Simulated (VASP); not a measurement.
# In2Se (Fm-3m) in VASP: further runs

The runs below take In2Se through single point, with PBE.

All numbers are computed with VASP 6.6.1; they aren't measurements. Logs are shortened: lines on timing, memory, paths and dates and some standing lists are left out, and cuts for length are marked.

## 1. Starting point

Symmetry: Fm-3m, No. 225, cubic system. The conventional cell has a = 6.099 Å, b = 6.099 Å, c = 6.099 Å, α = 90.00°, β = 90.00°, γ = 90.00°. Around Se (site symmetry m-3m) lie 8 In at 2.64 Å. Around In (site symmetry -43m) lie 4 Se at 2.64 Å.

The cell comes from a database or a generator and needn't be the stable form of this composition.

## 2. Single point, PBE

Contents of INCAR:

```
PREC     = Accurate       # precision mode
ENCUT    = 520            # plane-wave cutoff, eV
EDIFF    = 1E-6           # SCF threshold, eV
ISMEAR   = 0              # smearing method
SIGMA    = 0.05           # smearing width, eV
LREAL    = F              # projectors in reciprocal space
LASPH    = T              # aspherical terms in the spheres
NELM     = 100            # most SCF steps
ALGO     = Normal         # electronic algorithm
ISIF     = 2              # what is computed and relaxed
LWAVE    = F              # write WAVECAR
LCHARG   = F              # write CHGCAR
GGA      = PE             # functional
NBANDS   = 23             # bands
```

Contents of KPOINTS:

```
Automatic mesh
0
Gamma
  6 6 6
```

Contents of POSCAR:

```
In2Se
1.0
    0.0000000000      3.0495641219      3.0495641219
    3.0495641219      0.0000000000      3.0495641219
    3.0495641219      3.0495641219      0.0000000000
Se In
1 2
Direct
    0.0000000000      0.0000000000      0.0000000000
    0.2500000000      0.2500000000      0.2500000000
    0.7500000000      0.7500000000      0.7500000000
```

Potentials or basis: VASP PAW PBE potentials, release 64 (Se, In_d).

The run is started by

```sh
$ cat potpaw_PBE.64/Se/POTCAR potpaw_PBE.64/In_d/POTCAR > POTCAR
$ mpirun -np 1 vasp_std > vasp.out
```

OUTCAR:

```text
PREC = Accurate
   ENCUT = 520
   EDIFF = 1E-6
   ISMEAR = 0
   LREAL = F
   LASPH = T
   NELM = 100
   ISIF = 2
   GGA = PE

 ion  position               nearest neighbor table
   1  0.000  0.000  0.000-   2 2.64   3 2.64   3 2.64   3 2.64   3 2.64   2 2.64   2 2.64   2 2.64

   2  0.250  0.250  0.250-   1 2.64   1 2.64   1 2.64   1 2.64   3 3.05   3 3.05   3 3.05   3 3.05
                             3 3.05   3 3.05
   3  0.750  0.750  0.750-   1 2.64   1 2.64   1 2.64   1 2.64   2 3.05   2 3.05   2 3.05   2 3.05
                             2 3.05   2 3.05

  LATTYP: Found a face centered cubic cell.
 ALAT       =     6.0991282438

  Lattice vectors:

 A1 = (   0.0000000000,   3.0495641219,   3.0495641219)
 A2 = (   3.0495641219,   0.0000000000,   3.0495641219)
 A3 = (   3.0495641219,   3.0495641219,   0.0000000000)

Analysis of symmetry for initial positions (statically):
=====================================================================
 Subroutine PRICEL returns:
 Original cell was already a primitive cell.

 Routine SETGRP: Setting up the symmetry group for a
 face centered cubic supercell.

 Subroutine GETGRP returns: Found 48 space group operations
 (whereof 48 operations were pure point group operations)
 out of a pool of 48 trial point group operations.

The static configuration has the point symmetry O_h .

Analysis of symmetry for dynamics (positions and initial velocities):
=====================================================================
 Subroutine PRICEL returns:
 Original cell was already a primitive cell.

 Routine SETGRP: Setting up the symmetry group for a
 face centered cubic supercell.

 Subroutine GETGRP returns: Found 48 space group operations
 (whereof 48 operations were pure point group operations)
 out of a pool of 48 trial point group operations.

The dynamic configuration has the point symmetry O_h .

 Subroutine INISYM returns: Found 48 space group operations
 (whereof 48 operations are pure point group operations),
 and found     1 'primitive' translations

----------------------------------------------------------------------------------------

                                     Primitive cell

  volume of cell :      56.7209

  direct lattice vectors                    reciprocal lattice vectors
     0.000000000  3.049564122  3.049564122    -0.163957858  0.163957858  0.163957858
     3.049564122  0.000000000  3.049564122     0.163957858 -0.163957858  0.163957858
     3.049564122  3.049564122  0.000000000     0.163957858  0.163957858 -0.163957858

  length of vectors
     4.312734941  4.312734941  4.312734941     0.283983340  0.283983340  0.283983340

  position of ions in fractional coordinates (direct lattice)
     0.000000000  0.000000000  0.000000000
     0.250000000  0.250000000  0.250000000
     0.750000000  0.750000000  0.750000000

  ion indices of the primitive-cell ions
   primitive index   ion index
                 1           1
                 2           2
                 3           3

----------------------------------------------------------------------------------------

 KPOINTS: Automatic mesh

Automatic generation of k-mesh.
 Grid dimensions read from file:
 generate k-points for:    6    6    6

 Generating k-lattice:

  Cartesian coordinates                     Fractional coordinates (reciprocal lattice)
    -0.027326310  0.027326310  0.027326310     0.166666667  0.000000000  0.000000000
     0.027326310 -0.027326310  0.027326310     0.000000000  0.166666667  0.000000000
     0.027326310  0.027326310 -0.027326310     0.000000000  0.000000000  0.166666667

  Length of vectors
     0.047330557  0.047330557  0.047330557

  Shift w.r.t. Gamma in fractional coordinates (k-lattice)
     0.000000000  0.000000000  0.000000000

 Subroutine IBZKPT returns following result:
 ===========================================

 Found     16 irreducible k-points:

 Following reciprocal coordinates:
            Coordinates               Weight
  0.000000  0.000000  0.000000      1.000000
  0.166667  0.000000  0.000000      8.000000
  0.333333  0.000000  0.000000      8.000000
  0.500000  0.000000  0.000000      4.000000
  0.166667  0.166667  0.000000      6.000000
  0.333333  0.166667  0.000000     24.000000
[... 8 lines left out ...]
 -0.333333  0.333333  0.166667     24.000000
 -0.333333  0.500000  0.166667     12.000000
   k-points           NKPTS =     16   k-points in BZ     NKDIM =     16   number of bands    NBANDS=     23
   number of dos      NEDOS =    301   number of ions     NIONS =      3
   total plane-waves  NPLWV =  32768
   dimension x,y,z NGX =    32 NGY =   32 NGZ =   32
   dimension x,y,z NGXF=    64 NGYF=   64 NGZF=   64
   ions per type =               1   2
   NGX,Y,Z   is equivalent  to a cutoff of  12.34, 12.34, 12.34 a.u.
   NGXF,Y,Z  is equivalent  to a cutoff of  24.67, 24.67, 24.67 a.u.
 SYSTEM =  unknown system
   PREC   = accura    normal or accurate (medium, high low for compatibility)
   ISTART =      0    job   : 0-new  1-cont  2-samecut
   ICHARG =      2    charge: 1-file 2-atom 10-const
   ISPIN  =      1    spin polarized calculation?
   LNONCOLLINEAR =      F non collinear calculations
   LSORBIT =      F    spin-orbit coupling
   LASPH  =      T    aspherical Exc in radial PAW
   ENCUT  =  520.0 eV  38.22 Ry    6.18 a.u.   8.02  8.02  8.02*2*pi/ulx,y,z
   NELM   =    100;   NELMIN=  2; NELMDL= -5     # of ELM steps
   EDIFF  = 0.1E-05   stopping-criterion for ELM
   LREAL  =      F    real-space projection
   EDIFFG = 0.1E-04   stopping-criterion for IOM
   NSW    =      0    number of steps for IOM
   IBRION =     -1    ionic relax: 0-MD 1-quasi-New 2-CG
   NFREE  =      0    steps in history (QN), initial steepest desc. (CG)
   ISIF   =      2    stress and relaxation
   ISYM   =      2    0-nonsym 1-usesym 2-fastsym
   POTIM  = 0.5000    time-step for ionic-motion
   TEBEG  =    0.0;   TEEND  =   0.0 temperature during run
   PSTRESS=    0.0 pullay stress
   NELECT =      32.0000    total number of electrons
   NUPDOWN=      -1.0000    fix difference up-down
   EMIN   =  10.00;   EMAX   =-10.00  energy-range for DOS
   EFERMI =   0.00;   METHOD = LEGACY
   ISMEAR =     0;   SIGMA  =   0.05  broadening in eV -4-tet -1-fermi 0-gaus
   EFERMI_NEDOS =   21; number of points for ismear=-14 and -15
   IALGO  =     38    algorithm
   IMIX   =      4    mixing-type and parameters
     AMIX     =   0.40;   BMIX     =  1.00
     AMIX_MAG =   1.60;   BMIX_MAG =  1.00
  volume/ion in A,a.u.               =      18.91       127.59
  Fermi-wavevector in a.u.,A,eV,Ry     =   1.352728  2.556285 24.896924  1.829872
  Thomas-Fermi vector in A             =   2.480042
   LORBIT       =      0    0 simple, 1 ext, 2 COOP (PROOUT), +10 PAW based schemes
   GGA     = PE    functional components
   LHFCALC =     F    Hartree Fock is set to
   AEXX    =    0.0000 exact exchange contribution
   IVDW    =     0    specifies the selected vdW correction
   LEPSILON=     F    determine dielectric tensor
   LRPA    =     F    only Hartree local field effects (RPA)
 non-spin polarized calculation
 Gauss-broadening in eV      SIGMA  =   0.05
  energy-cutoff  :      520.00
  volume of cell :       56.72
 maximum number of plane-waves:      1544
   NGX = 17   NGY = 17   NGZ = 17

 number of electron      31.9999991 magnetization

 Free energy of the ion-electron system (eV)
  ---------------------------------------------------
  ext. energy  EPLUGINS =         0.00000000
  ---------------------------------------------------
  free energy    TOTEN  =        -5.34431179 eV

  energy without entropy =       -5.34181509  energy(sigma->0) =       -5.34306344

 E-fermi :  10.8385     XC(G=0): -11.3832

 val. band max:       10.6628050189   @ k =   0.1667   0.0000   0.0000
 cond. band min:      10.8623578231   @ k =   0.5000   0.3333   0.1667
 fundamental gap:      0.1995528042
 Fermi energy:        10.8385110341

 k-point     1 :       0.0000    0.0000    0.0000
  band No.  band energies     occupation
      1      -6.2270      2.00000
      2      -5.0561      2.00000
      3      -5.0561      2.00000
      4      -5.0078      2.00000
      5      -5.0078      2.00000
      6      -5.0078      2.00000
[... 15 lines left out ...]
     22      16.2122      0.00000
     23      17.0991      0.00000

 k-point     2 :       0.1667    0.0000    0.0000
  band No.  band energies     occupation
      1      -6.2152      2.00000
      2      -5.0103      2.00000
      3      -5.0103      2.00000
      4      -4.9407      2.00000
      5      -4.9407      2.00000
      6      -4.7546      2.00000
[... 15 lines left out ...]
     22      16.0575      0.00000
     23      19.1941      0.00000

 k-point     3 :       0.3333    0.0000    0.0000
  band No.  band energies     occupation
      1      -6.1965      2.00000
      2      -4.8682      2.00000
      3      -4.8682      2.00000
      4      -4.7786      2.00000
      5      -4.7786      2.00000
      6      -4.5163      2.00000
[... 15 lines left out ...]
     22      18.7201      0.00000
     23      20.7249      0.00000

 k-point     4 :       0.5000    0.0000    0.0000
  band No.  band energies     occupation
      1      -6.1877      2.00000
      2      -4.7324      2.00000
      3      -4.7324      2.00000
      4      -4.5805      2.00000
      5      -4.5805      2.00000
      6      -4.5549      2.00000
[... 15 lines left out ...]
     22      17.3669      0.00000
     23      18.3239      0.00000

 k-point     5 :       0.1667    0.1667    0.0000
  band No.  band energies     occupation
      1      -6.2208      2.00000
      2      -5.0396      2.00000
      3      -4.9525      2.00000
      4      -4.9006      2.00000
      5      -4.9006      2.00000
      6      -4.7014      2.00000
[... 226 lines left out ...]
 k-point    14 :       0.5000    0.3333    0.1667
  band No.  band energies     occupation
      1      -6.2250      2.00000
      2      -4.9249      2.00000
      3      -4.7659      2.00000
      4      -4.6379      2.00000
      5      -4.6163      2.00000
      6      -4.6010      2.00000
[... 15 lines left out ...]
     22      18.6178      0.00000
     23      19.0960      0.00000

 k-point    15 :      -0.3333    0.3333    0.1667
  band No.  band energies     occupation
      1      -6.2233      2.00000
      2      -4.8099      2.00000
      3      -4.8090      2.00000
      4      -4.7517      2.00000
      5      -4.5994      2.00000
      6      -4.5886      2.00000
[... 15 lines left out ...]
     22      18.2246      0.00000
     23      20.2406      0.00000

 k-point    16 :      -0.3333    0.5000    0.1667
  band No.  band energies     occupation
      1      -6.2455      2.00000
      2      -4.9034      2.00000
      3      -4.7972      2.00000
      4      -4.7371      2.00000
      5      -4.5898      2.00000
      6      -4.5652      2.00000
[... 15 lines left out ...]
     22      18.5667      0.00000
     23      20.4838      0.00000

------------------------ aborting loop because EDIFF is reached ----------------------------------------

  FORCE on cell =-STRESS in cart. coord.  units (eV):
  Direction    XX          YY          ZZ          XY          YZ          ZX
  --------------------------------------------------------------------------------------
  -------------------------------------------------------------------------------------
  Total       16.6919745     16.6919745     16.6919745     -0.0000000      0.0000000     -0.0000000
  in kB      471.4927205    471.4927205    471.4927205     -0.0000000      0.0000000     -0.0000000
  external PRESSURE =     471.4927205 kB  Pullay stress =       0.0000000 kB

 VOLUME and BASIS-vectors are now :
 -----------------------------------------------------------------------------
  energy-cutoff  :      520.00
  volume of cell :       56.72
      direct lattice vectors                 reciprocal lattice vectors
     0.000000000  3.049564122  3.049564122    -0.163957858  0.163957858  0.163957858
     3.049564122  0.000000000  3.049564122     0.163957858 -0.163957858  0.163957858
     3.049564122  3.049564122  0.000000000     0.163957858  0.163957858 -0.163957858

 POSITION                                       TOTAL-FORCE (eV/Angst)
 -----------------------------------------------------------------------------------
      0.00000      0.00000      0.00000        -0.000000      0.000000     -0.000000
      1.52478      1.52478      1.52478         0.000000     -0.000000      0.000000
      4.57435      4.57435      4.57435        -0.000000     -0.000000     -0.000000
 -----------------------------------------------------------------------------------
    total drift:                               -0.000000     -0.000000      0.000000

  FREE ENERGIE OF THE ION-ELECTRON SYSTEM (eV)
  ---------------------------------------------------
  free  energy   TOTEN  =        -5.3443117856 eV

  energy  without entropy=       -5.3418150868  energy(sigma->0) =       -5.34306344
```

Wall time 20 s (1 thread of AMD EPYC 7R43 (Zen 3), shared host); peak memory 0.14 GiB.

Results:

* Free energy: -5.3443 eV
* Pressure: 47.1 GPa
* Band gap on the k mesh: none (metal or under the smearing width)

Levels at points of the mesh, in eV from the Fermi level:
```
           k point  band 12  band 13  band 14  band 15  band 16  band 17  band 18  band 19  band 20  band 21
(0.00, 0.00, 0.00)    -5.39    -4.24    -4.24    -4.24    -0.72    -0.72    -0.72     1.08     5.37     5.37
(0.50, 0.00, 0.00)   -10.06    -5.19    -5.19    -4.63     0.32     0.32     2.54     2.67     6.12     6.12
(0.50, 0.50, 0.00)    -9.53    -6.84    -6.84    -3.90    -2.55     2.95     4.73     4.73     6.49     6.49
```

Caveat: the pressure on the cell as given is tens of GPa.

## 3. Single point, PBE

This run uses another cell than the first one, of 27.53 Å³/atom, 1.456 times its volume.

Contents of INCAR:

```
PREC = Accurate
ENCUT = 520
EDIFF = 1E-7
ISMEAR = 0
SIGMA = 0.05
LREAL = F
LASPH = T
NELM = 80
ALGO = Normal
ISIF = 2
LWAVE = F
LCHARG = F
GGA = PE
NBANDS = 23
```

Contents of KPOINTS:

```
regular mesh
0
Gamma
  4 4 4
```

Contents of POSCAR:

```
In2Se
1.0
    0.0000000000      3.4565698049      3.4565698049
    3.4565698049      0.0000000000      3.4565698049
    3.4565698049      3.4565698049      0.0000000000
Se In
1 2
Direct
    0.0000000000      0.0000000000      0.0000000000
    0.2500000000      0.2500000000      0.2500000000
    0.7500000000      0.7500000000      0.7500000000
```

Potentials or basis: VASP PAW PBE potentials, release 64 (Se, In_d).

The run is started by

```sh
$ cat potpaw_PBE.64/Se/POTCAR potpaw_PBE.64/In_d/POTCAR > POTCAR
$ mpirun -np 1 vasp_std > vasp.out
```

It took 21 s on 1 thread of AMD EPYC 7R43 (Zen 3), shared host; peak memory 0.17 GiB.

Results (log left out):

```
Free energy            : -8.5752 eV
Pressure               : 7.8 GPa
Band gap on the k mesh : none (metal or under the smearing width)
```

Levels at points of the mesh, in eV from the Fermi level:
```csv
k point,band 13,band 14,band 15,band 16,band 17,band 18,band 19,band 20
"(0.00, 0.00, 0.00)",-3.31,-3.31,-3.31,-1.19,-0.06,-0.06,-0.06,4.63
"(0.50, 0.00, 0.00)",-4.67,-3.88,-3.88,0.64,0.74,0.74,2.41,4.22
"(0.50, 0.50, 0.00)",-4.81,-4.81,-3.93,-1.64,1.02,3.31,3.31,5.31
```

Caveat: the k mesh is coarse (spacing up to 0.39 Å⁻¹), so the values aren't converged.

(Part 1 of 2 ends here.)
